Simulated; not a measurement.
Theory: DFT PBE, scalar-relativistic, plane waves, PAW. Several structures of Ga3PN2 were relaxed, and the powder pattern of one of them was computed from 10° to 70° in 2θ (λ = 1.5406 Å; lines under 1 % are left out).

Cu Kα1 powder pattern (kinematic, no thermal factors).
2θ (°) (relative intensity): 19.36 (100), 22.47 (71), 23.35 (29), 36.97 (63), 38.77 (34), 39.31 (73), 42.19 (12), 45.87 (16), 47.74 (62), 49.11 (16), 51.00 (6), 53.38 (22), 56.50 (4), 57.42 (5), 60.60 (9), 63.12 (7), 65.02 (23), 66.79 (10), 68.55 (6), 69.73 (18)

Question: Which structure gives it?
A.

```cif
data_structure
_symmetry_space_group_name_H-M 'P6/mmm'
_symmetry_Int_Tables_number 191
_cell_length_a 5.6537
_cell_length_b 5.6537
_cell_length_c 2.8353
_cell_angle_alpha 90.000
_cell_angle_beta 90.000
_cell_angle_gamma 120.000
_cell_volume 78.49
loop_
_atom_site_label
_atom_site_type_symbol
_atom_site_symmetry_multiplicity
_atom_site_Wyckoff_symbol
_atom_site_fract_x
_atom_site_fract_y
_atom_site_fract_z
_atom_site_occupancy
Ga1 Ga 3 g 0.50000 0.00000 0.50000 1
P1 P 1 a 0.00000 0.00000 0.00000 1
N1 N 2 c 0.33333 0.66667 0.00000 1
```

B.

```cif
data_structure
_symmetry_space_group_name_H-M 'R-3m:H'
_symmetry_Int_Tables_number 166
_cell_length_a 5.7331
_cell_length_b 5.7331
_cell_length_c 11.8609
_cell_angle_alpha 90.000
_cell_angle_beta 90.000
_cell_angle_gamma 120.000
_cell_volume 337.62
loop_
_atom_site_label
_atom_site_type_symbol
_atom_site_symmetry_multiplicity
_atom_site_Wyckoff_symbol
_atom_site_fract_x
_atom_site_fract_y
_atom_site_fract_z
_atom_site_occupancy
Ga1 Ga 9 d 0.83333 0.16667 0.16667 1
P1 P 3 a 0.00000 0.00000 0.00000 1
N1 N 6 c 0.33333 0.66667 0.41078 1
```

C.

```cif
data_structure
_symmetry_space_group_name_H-M 'P-3m1'
_symmetry_Int_Tables_number 164
_cell_length_a 3.1645
_cell_length_b 3.1645
_cell_length_c 8.3834
_cell_angle_alpha 90.000
_cell_angle_beta 90.000
_cell_angle_gamma 120.000
_cell_volume 72.70
loop_
_atom_site_label
_atom_site_type_symbol
_atom_site_symmetry_multiplicity
_atom_site_Wyckoff_symbol
_atom_site_fract_x
_atom_site_fract_y
_atom_site_fract_z
_atom_site_occupancy
Ga1 Ga 1 b 0.00000 0.00000 0.50000 1
Ga2 Ga 2 d 0.66667 0.33333 0.79048 1
P1 P 1 a 0.00000 0.00000 0.00000 1
N1 N 2 d 0.66667 0.33333 0.35141 1
```

Answer: B. Its strongest line, at 2θ = 19.36°, has d = λ/(2 sin θ) = 4.580 Å and is the (1 0 1) reflection of the conventional R-3m cell with a = 5.733 Å, c = 11.861 Å. The others have their strongest lines at 36.7° (A); 39.2° (C).

The cells needn't be stable.
